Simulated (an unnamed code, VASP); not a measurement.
# Two plane-wave programs on MoS2

The input INCAR:

```
SYSTEM = MoS2
ALGO     = Normal         ! electronic algorithm
DIPOL    = 0.5 0.5 0.359
EDIFF    = 1E-6           ! SCF threshold, eV
ENCUT    = 520            ! plane-wave cutoff, eV
GGA      = PS             ! functional
IDIPOL   = 3            
ISIF     = 2              ! what is computed and relaxed
ISMEAR   = 0              ! smearing method
IVDW     = 13             ! dispersion correction
LASPH    = .True.         ! aspherical terms in the spheres
LCHARG   = .True.         ! write CHGCAR
LDIPOL   = .True.       
LELF     = .True.         ! ELF
LREAL    = .False.        ! projectors in reciprocal space
LVACPOTAV= .True.       
LVHAR    = .True.       
LWAVE    = .False.        ! write WAVECAR
NBANDS   = 20             ! bands
NELM     = 100            ! most SCF steps
PREC     = Accurate       ! precision mode
SIGMA    = 0.04           ! smearing width, eV
```

Contents of KPOINTS:

```
k-points
0
Gamma
  12 12 1
  0 0 0
```

The input POSCAR:

```
MoS2
1.0
    3.1251712072      0.0000000000      0.0000000000
   -1.5625856036      2.7064776566      0.0000000000
    0.0000000000      0.0000000000     25.9000000000
S Mo
2 1
Direct
    0.6666666667      0.3333333333      0.2985780583
    0.6666666667      0.3333333333      0.4190325585
    0.3333333333      0.6666666667      0.3588607892
```

Input for the unnamed code:

```yaml
crystal:
  lattice:
    - [3.1251712072, 0.0, 0.0]
    - [-1.5625856036, 2.7064776566, 0.0]
    - [0.0, 0.0, 25.9]
  atoms:
    - { symbol: S, position: [0.6666666667, 0.3333333333, 0.2985780583] }
    - { symbol: Mo, position: [0.3333333333, 0.6666666667, 0.3588607892] }
    - { symbol: S, position: [0.6666666667, 0.3333333333, 0.4190325585] }
basis:
  ecutwfc: 420
kpoints:
  mp_grid: { grid: [12, 12, 1] }
hamiltonian:
  xc: pbesol
  dispersion: d4
  pseudopotentials: { kind: paw, paw: { folder: soft_1 } }
scf:
  occupations: { method: gaussian, width: 0.04 }
  n_extra_bands: 7
  max_iter: 160
output:
  forces: true
  eigenvalues: true
  write_density: true
  write_potential: true
  elf: true
  volumetric_format: npy
efield:
  axis: 3
  dipole_correction: true
```

Alike in both runs: task single point; functional PBEsol; dispersion D4; k mesh 12 × 12 × 1; occupations gaussian, width 0.04 eV; no spin polarisation.

|  | VASP | unnamed code |
| --- | --- | --- |
| version | VASP 6.6.1 | unnamed code |
| potentials or method | VASP PAW PBE potentials, release 64 (S, Mo_sv) | scalar-relativistic, plane waves, PAW |
| plane-wave cutoff (eV) | 520 | 420 |
| valence electrons in the cell | 26 | 26 |

VASP gave:

- gap on the k mesh at the Fermi level (eV): 1.87
- least direct gap on the mesh (eV): 1.87
- rms of the force components (eV/Å): 0.022

Q: Which values does the unnamed code return?

A: gap on the k mesh at the Fermi level (eV): 1.86; least direct gap on the mesh (eV): 1.86; rms of the force components (eV/Å): 0.023.

The functional is the same, so the differences come from potentials, cutoffs and numerics. The unnamed code warned: «pseudo_functional_mismatch».

Caveats: the PAW data sets were made with another functional, which shifts forces and pressure a little (VASP). As with any semilocal functional, this PBEsol gap is likely too small.

Cost of the runs:

- unnamed code: 7.4 s of wall time on 2 threads of an Intel Xeon Platinum 8259CL (Skylake/Cascade Lake), started by `dft run input.yaml --threads 2 --pin off --max-ram 5120MiB --backend cpu --events-out ev --progress --plain --runs-dir out`.

Each run was timed once on a host shared with other jobs, which can slow it. A time includes anything else that the run computed. The unnamed code was a development build.
